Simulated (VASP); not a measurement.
Al9N: single point with PBE

The system is Al9N, a slab with vacuum.

```
Al N
1.0
     5.72757    0.00000    0.00000
     4.29567    7.44032    0.00000
     0.00000    0.00000   17.67654
Al N
18 2
Direct
  0.16667 0.11111 0.05657
  0.66667 0.11111 0.05657
  0.16667 0.44444 0.05657
  0.66667 0.44444 0.05657
  0.16667 0.77778 0.05657
  0.66668 0.77778 0.05657
  0.82247 0.20491 0.19385
  0.33191 0.23148 0.18900
  0.83171 0.54328 0.18922
  0.34162 0.55261 0.19409
  0.78950 0.89964 0.19412
  0.33270 0.88819 0.19903
  0.02157 0.00027 0.32747
  0.49626 0.02766 0.32984
  0.01681 0.31644 0.32649
  0.56375 0.30672 0.33077
  0.01584 0.66578 0.32302
  0.50080 0.67602 0.31816
  0.31135 0.31269 0.55656
  0.37125 0.17049 0.55883
```

The cell was built by a generator and needn't be a form met in nature.

- Program: VASP 6.6.1
- Task: single point
- Functional: PBE
- Potentials or basis: VASP PAW PBE potentials, release 64 (Al, N)
- Cutoff: 520 eV
- k mesh: 3 × 2 × 1
- Occupations: fermi-dirac, width 0.05 eV
- Spin: no spin polarisation
- Dipole correction: no
- Further INCAR settings: LREAL = Auto; ALGO = Fast; EDIFF = 1e-07; NBANDS = 48

```json
{"Largest force": "3.498 eV/Å", "Band gap on the k mesh": "none (metal or under the smearing width)"}
```

Forces in eV/Å, atoms in the order of the input:
```
Al  -0.010 -0.018  0.203
Al  -0.077 -0.049 -0.011
Al   0.084 -0.012 -0.057
Al  -0.075 -0.102  0.019
Al  -0.010  0.025  0.292
Al  -0.006  0.104  0.120
Al   0.689  0.332 -0.334
Al  -0.496 -0.074  0.170
Al   0.281  0.178 -0.040
Al  -0.251  0.154 -0.392
Al   0.580 -0.699 -0.228
Al  -0.340  0.220 -0.933
Al  -0.126 -0.549  0.160
Al  -0.029 -0.982 -0.042
Al   0.415  0.788 -0.124
Al  -0.598  1.141  0.010
Al  -0.263 -0.047  0.244
Al   0.230 -0.411  0.933
N    0.862  3.388 -0.121
N   -0.860 -3.388  0.132
```

Levels at points of the mesh, in eV from the Fermi level:
| k point | band 30 | band 31 | band 32 | band 33 | band 34 | band 35 |
| --- | --- | --- | --- | --- | --- | --- |
| (0.00, 0.00, 0.00) | -0.25 | -0.14 | -0.05 | 0.01 | 0.12 | 0.22 |
| (0.00, 0.50, 0.00) | -0.32 | -0.30 | -0.13 | -0.06 | -0.01 | 0.02 |

It took 8.2 min on 1 thread of AMD EPYC 7R43 64-Core Processor (Zen 3), with other jobs on the host, peak memory 0.79 GiB.

Caveat: the k mesh is coarse (spacing up to 0.42 Å⁻¹), so the values aren't converged; the standard files for N, O and F lose accuracy on very short bonds.
